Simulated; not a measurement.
The structure comes from a relaxation in the same program, started in the fluorite type, and has space group Fm-3m. Whether it is a known phase or the ground state wasn't checked.

Input and log of a run on K$_{2}$Se: DFT, PBE, all-electron LAPW, scalar-relativistic.

```yaml
crystal:
  lattice:
    - [0.0, 3.8698790244, 3.8698790244]
    - [3.8698790244, 0.0, 3.8698790244]
    - [3.8698790244, 3.8698790244, 0.0]
  atoms:
    - { symbol: Se, position: [0.0, 0.0, 0.0] }
    - { symbol: K, position: [0.25, 0.25, 0.25] }
    - { symbol: K, position: [0.75, 0.75, 0.75] }
kpoints:
  mp_grid: { grid: [9, 9, 9] }
  band_path:
    path:
      - [0.0, 0.0, 0.0]
      - [0.5, 0.0, 0.5]
      - [0.625, 0.25, 0.625]
      - [0.375, 0.375, 0.75]
      - [0.0, 0.0, 0.0]
      - [0.5, 0.5, 0.5]
      - [0.5, 0.25, 0.75]
      - [0.5, 0.0, 0.5]
    npoints: 8
scf:
  occupations: { method: fermi_dirac, width: 0.03 }
hamiltonian:
  xc: pbe
  pseudopotentials: { kind: all_electron, lapw: { basis_error: 0.001 } }
output:
  forces: true
  stress: true
  eigenvalues: true
  populations: true
  dos: { projected: true, de: 0.2, e_range: [-14, 8] }
```

Output:

```
Se: projections on atomic orbitals take those of the free atom 1s2 2s2 2p6 3s2 3p6 3d10 4s2 4p4, of charge +0.00 (hamiltonian.pseudopotentials.projection_atoms)
K: projections on atomic orbitals take those of the free atom 1s2 2s2 2p6 3s2 3p6 4s1, of charge +0.00 (hamiltonian.pseudopotentials.projection_atoms)
LAPW: plane waves up to 5.692 Å⁻¹, error target 1.0e-3 eV per atom; small_component_spin mean_spin; K in spheres of 1.685 Å, 9 of its electrons in bands, Dirac shells []; Se in spheres of 1.666 Å, 24 of its electrons in bands, Dirac shells []
Engine: dft
Pseudopotentials: kind: all_electron
Pseudopotential: Se, LAPW, valence charge 24, Koelling and Harmon's equation, gaussian nucleus
Pseudopotential: K, LAPW, valence charge 9, Koelling and Harmon's equation, gaussian nucleus
Functional definition: PBE
  parameter kappa = 0.804
  parameter beta = 0.06672455060314922
  exchange = pbe_x(kappa = kappa, mu = beta*pi^2/3)
  correlation = pbe_c(beta = beta)
Crystal: 3 atoms, lattice volume = 115.910 Å³
Basis set: ecut = 123.42541211763472 eV, 339 PW (Γ), exchange–correlation at level 2
Bands: 26, of which v1, the nominal top of the filled ones, is band 21 counted from 1 (20 counted from 0)
Symmetry: 48 space group operations
Space group: Fm-3m (ITA 225), of the structure as read, at distance tolerance 4.9e-5 Å
k-points: 35 of 729
Non-local potential: Se, projectors of the file, none
Non-local potential: K, projectors of the file, none
Initial density: superposition of atomic densities (chi_scale 0.1, normalization cell, long waves kept (reshape's long-wave potential 0.00 eV rms))
Initial wavefunctions: plane waves of lowest kinetic energy (no species holds an atomic orbital)
Functional: x = pbe(κ = 0.804, μ = 0.2195149727645171), c = pbe(β = 0.06672455060314922)
iter 1 solved again at ethr=5.78e-3 eV; its pass at ethr=1.00e-1 eV (dr2=2.43e0 eV) is discarded
SCF iter   1: F=—  HF=-98899.274696 eV  |F-HF|=—  |Δ(HF+E_count)|=         —  Δρ=2.37e-2  dr2=2.43e0  ethr=5.78e-3  ⟨swp⟩=2.0  Hψ=5995  notcnv=0
preconditioner: auto → Resta (q_TF=auto, 2.304 Å⁻¹)  ε∞=2.2  [insulator: Δε(μ)=3.344 eV  Ē_g=14.341 eV  σ=0.030 eV  W_gap=1.00  n_scr=26 (ndim 8)  ℏωp=15.4 eV  f_vac=0.054  D(μ)=0.00/eV (n_scr^D=0)  ε∞_Penn≈2.2]
SCF iter   2: F=—  HF=-98898.220002 eV  |F-HF|=—  |Δ(HF+E_count)|=    1.05e0  Δρ=8.05e-3  dr2=3.04e-1  ethr=5.78e-3  ⟨swp⟩=3.0  Hψ=3124  notcnv=0  defer=1
SCF iter   3: F=—  HF=-98898.207849 eV  |F-HF|=—  |Δ(HF+E_count)|=   1.22e-2  Δρ=5.23e-3  dr2=1.32e-1  ethr=7.23e-4  ⟨swp⟩=2.0  Hψ=3116  notcnv=0
iter 4 solved again at ethr=6.35e-6 eV; its pass at ethr=3.14e-4 eV (dr2=2.67e-3 eV) is discarded
SCF iter   4: F=—  HF=-98898.224327 eV  |F-HF|=—  |Δ(HF+E_count)|=         —  Δρ=1.09e-3  dr2=2.67e-3  ethr=6.35e-6  ⟨swp⟩=2.0  Hψ=4933  notcnv=0
the basis was enlarged: its passes take 274.9 KiB over the memory plan, 1 of 1 planned eigensolver slots
SCF iter   5: F=—  HF=-98898.223992 eV  |F-HF|=—  |Δ(HF+E_count)|=   3.35e-4  Δρ=4.34e-4  dr2=4.44e-4  ethr=6.35e-6  ⟨swp⟩=3.0  Hψ=3230  notcnv=0
SCF iter   6: F=—  HF=-98898.225379 eV  |F-HF|=—  |Δ(HF+E_count)|=   1.39e-3  Δρ=1.13e-4  dr2=5.13e-5  ethr=1.06e-6  ⟨swp⟩=3.0  Hψ=3209  notcnv=0
SCF iter   7: F=—  HF=-98898.225611 eV  |F-HF|=—  |Δ(HF+E_count)|=   2.32e-4  Δρ=4.37e-5  dr2=8.03e-6  ethr=1.22e-7  ⟨swp⟩=3.0  Hψ=3102  notcnv=0
SCF iter   8: F=—  HF=-98898.225637 eV  |F-HF|=—  |Δ(HF+E_count)|=   2.61e-5  Δρ=9.35e-6  dr2=2.04e-7  ethr=1.91e-8  ⟨swp⟩=3.5  Hψ=3113  notcnv=0
SCF iter   9: F=-98898.225638 eV  HF=-98898.225638 eV  |F-HF|=3.54e-8  |Δ(HF+E_count)|=   1.34e-6  Δρ=2.09e-6  dr2=5.72e-9  ethr=4.86e-10  ⟨swp⟩=3.9  Hψ=3192  notcnv=0
SCF 1 converged in 9 iterations: F = -98898.225638 eV  dr2 = 5.72e-9
the search or the solves at the SCF's close seem to have found levels that the self-consistency loop had missed (the run counts 1). By its estimate they hold under 1e-12 electrons; where the run keeps them, the occupations were computed again with them
NSCF: frozen V_eff on 57 k-points
SCF converged after 9 iterations
Free energy (F): -98898.225638 eV
Harris-Foulkes:  -98898.225638 eV  (|F-HF|=3.54e-8)
Internal energy: -98898.225638 eV  (E = F + TS)
E sigma→0 (E₀):  -98898.225638 eV
Fermi energy:    4.150333 eV
--- Per-component energies (eV) ---
  E_band       = -1893.438921
  E_kinetic    = 100690.809232
  E_xc         = -4217.590604
  E_electrostatic = -195371.444266  (all electrons and nuclei)
  E_smearing   = -0.000000  (= −TS)
  E_closure    = 0.000000  (closes the sum)
  E_atoms      = -98889.355647  (free atoms, spherical and without spin; not in F)
  Σ components = -98898.225638   (vs F -98898.225638, Δ=0.00e0)
  Basis errors (estimates in eV, not in F): energy 4.0e-4 per atom: plane waves 3.6e-4 (2.0e-4 summed), levels above the bands 2.9e-82, relativity 1.8e-8, radial functions 4.2e-5, core shells 1.1e-7; eigenvalues (radial functions only) 1.8e-6; not estimated: angular momenta, meshes, grids; target (lapw.basis_error) 1.0e-3; muffin-tin radii K 1.685 Å, Se 1.666 Å
--- Forces (eV/Å), atoms counted from 1 ---
  atom   1  Se    -0.00000000    -0.00000000    -0.00000000
  atom   2  K     -0.00000000     0.00000000     0.00000000
  atom   3  K      0.00000000    -0.00000000    -0.00000000
  max |Σ_I F_I| component: 2.31e-18 eV/Å
--- Stress (GPa, compression-positive) ---
        0.042598      -0.000000       0.000000
       -0.000000       0.042598       0.000000
        0.000000       0.000000       0.042598
  P = ⅓ Tr σ = 0.0426 GPa (0.426 kbar)
--- Band table (eV; the first three rows and the last of 35) ---
  k-point 0: bands = ["-202.1612", "-141.6266", "-141.6266", "-141.6266", "-41.8374", "-41.8374", "-41.8374", "-41.8359", "-41.8359", "-26.3747", "-26.3256", "-9.9434", "-9.9434", "-9.9434", "-9.7779", "-9.7779", "-9.7779", "-6.9914", "2.8968", "2.8968", "2.8968", "5.1107", "8.3268", "8.3268", "10.2562", "10.2562"]
  k-point 1: bands = ["-202.1612", "-141.6266", "-141.6266", "-141.6266", "-41.8374", "-41.8374", "-41.8374", "-41.8359", "-41.8359", "-26.3732", "-26.3270", "-9.9412", "-9.9390", "-9.9390", "-9.7917", "-9.7835", "-9.7835", "-6.9735", "2.7879", "2.9075", "2.9075", "5.3759", "8.3284", "8.3284", "9.9446", "10.3256"]
  k-point 2: bands = ["-202.1612", "-141.6266", "-141.6266", "-141.6266", "-41.8374", "-41.8374", "-41.8374", "-41.8359", "-41.8359", "-26.3688", "-26.3312", "-9.9365", "-9.9261", "-9.9261", "-9.8250", "-9.7992", "-9.7992", "-6.9293", "2.5914", "2.9347", "2.9347", "5.9884", "8.3551", "8.3551", "9.3232", "9.9905"]
  k-point 34: bands = ["-202.1612", "-141.6266", "-141.6266", "-141.6266", "-41.8374", "-41.8374", "-41.8374", "-41.8359", "-41.8359", "-26.3514", "-26.3475", "-10.0642", "-9.9976", "-9.8895", "-9.8517", "-9.7474", "-9.7443", "-6.8110", "2.5597", "2.7010", "2.9937", "6.6560", "8.4172", "8.5180", "9.2254", "9.7469"]
--- Löwdin populations: 3 sites ---
  site symbol       q [e]
     0     Se     35.2409
     1      K     18.3125
     2      K     18.3125
  spilling = 0.001863 (of n_electrons = 72.000000)
```

Run time: the run behind this (3 atoms in its input) took 13 s of wall time on one thread (processor not recorded). The program was a development build.
